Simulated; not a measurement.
# Li$_{2}$YCu: short dynamics, then relaxation

A packing of 16 atoms, thrown in at random and pushed apart as soft spheres with like charges further apart (4 Cu, 8 Li, 4 Y) went through Langevin stages in a fixed cell of 20.91 Å³/atom, at one k point, without spin and with a Fermi–Dirac width of kT (0.05 eV at least). Level of theory: DFT PBE, scalar-relativistic, plane waves, PAW.

| thermostat (K) | duration (fs) | friction (1/fs) | cutoff (eV) | mean T (K) | mean P (GPa) | mean square displacement (Å²) |
| --- | --- | --- | --- | --- | --- | --- |
| 1470 | 36 | 0.030 | 320 | 1182 | 0.1 | 0.16 |
| 1470 | 352 | 0.030 | 420 | 1388 | 1.1 | 0.90 |
| 1060 | 278 | 0.030 | 420 | 1096 | 0.8 | 0.42 |
| 590 | 308 | 0.030 | 420 | 513 | -0.2 | 0.71 |
| 300 | 375 | 0.030 | 420 | 351 | -0.1 | 0.37 |

Means run over the second half of a stage; pressure includes the kinetic part; displacements count from the stage's start, the atoms' common shift taken off. In so short a run the atoms moved about a bond length or less in the hot stages, so this is an annealed packing, not a quenched equilibrium liquid.

Cell and atoms were then relaxed on coarser meshes and computed once more: Settings: cutoff 420 eV, Γ-centred mesh 6×5×4 on the computed 16-atom cell, Gaussian smearing of 0.10 eV; no spin polarisation.

What structure is left?

One draw of many: 20.14 Å³/atom with no gap on the mesh, 0.01 eV/atom above the elements' standard states (static lattices, no corrections for gases) (a random packing after short dynamics, relaxed).

Counting as bonded all pairs within 1.3 times the summed covalent radii:

```
atom → neighbour mean count mean length (Å) spread (Å)
         Cu → Cu        2.00             2.58        0.02
         Cu → Li        4.75             2.80        0.24
          Cu → Y        3.75             3.04        0.33
         Li → Cu        2.38             2.80        0.24
         Li → Li        4.75             2.88        0.18
          Li → Y        4.00             3.43        0.29
          Y → Cu        3.75             3.04        0.33
          Y → Li        8.00             3.43        0.29
           Y → Y        4.50             3.73        0.29
```

Angles between all pairs of such bonds at an atom (mean ± spread): 97 ± 33° at Cu, 97 ± 34° at Li, 95 ± 35° at Y.

```xyz
16
Lattice="5.6295 -0.1251 -0.0778 -0.1416 7.1004 0.2196 -0.0916 0.2260 8.0744" Properties=species:S:1:pos:R:3 pbc="T T T"
Li    3.4801    1.1081    4.8853
Li    2.8068    3.0390    1.5687
Li    4.8234    3.2295    3.5792
Li    0.8987    1.1381    2.9864
Li    4.3104    3.1997    6.7108
Li    5.2085    1.6404    0.7886
Li    3.1982    5.3427    5.8108
Li    1.9929    3.3512    4.2834
Y     0.3086    5.0339    0.9834
Y     0.3976    5.9704    5.2723
Y     2.0482    0.8889    7.6381
Y     3.3223    6.3353    2.6653
Cu    0.3640    1.7596    5.5887
Cu    4.6253    7.1399    7.3030
Cu    3.0860    5.1356    0.1211
Cu    1.4983    3.6675    6.9745
```

The final mesh leaves forces up to 0.12 eV/Å and stresses up to 0.4 GPa: the relaxation ran on a coarser mesh, so the cell's shape, its bonds and its energy belong partly to that mesh.

Cost: 6 runs of about 58 core-minutes in all (earlier runs that led there not counted), on Arm Neoverse V1 (shared hosts).